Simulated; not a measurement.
# From formation energies to a reaction energy: Zn2Cd3S5

These are results of DFT PBE, scalar-relativistic, plane waves, PAW, not measurements. Settings: cutoff 420 eV, Γ-centred meshes spaced at most about 0.3 Å⁻¹ (2π included), Gaussian smearing. No spin polarisation.

Formation energies are uncorrected and refer to the elements' standard structures at the same level.

Temperature and zero-point effects are left out. The reference form of S is held partly by dispersion forces, which this level lacks.

A trial structure of Zn2Cd3S5 (reached from: Zn and Cd ordered on zinc blende sites; relaxed: space group I-4m2 (No. 119), a = 4.033 Å, c = 28.960 Å) has a formation energy of -0.708 eV/atom. At its composition the lowest mixture among the elements and 10 reference phases computed alike (others may be missing) consists of these:

```json
{"phase": "CdS (P6_3mc)", "source": "COD", "ΔE_f (eV/atom)": "-0.660"}
{"phase": "ZnS (F-43m)", "source": "COD", "ΔE_f (eV/atom)": "-0.822"}
```

Task: Write the balanced decomposition and find its energy per atom, per formula unit and per mole of formula units.

Result: Balancing Zn, Cd and S gives Zn2Cd3S5 → 3 CdS + 2 ZnS. The left side holds 10 atoms, and the products take 6/10 (CdS) and 4/10 (ZnS) of them. The mixture therefore lies at 6/10 × (-0.660) + 4/10 × (-0.822) = -0.725 eV/atom. The reaction energy is -0.725 − (-0.708) = -0.017 eV/atom. Times 10 atoms that is -0.170 eV per Zn2Cd3S5, and times 96.485 it is -16 kJ per mole of Zn2Cd3S5. Decomposition is downhill, so the trial structure is unstable against this mixture. A margin this small is within the errors of the functional.
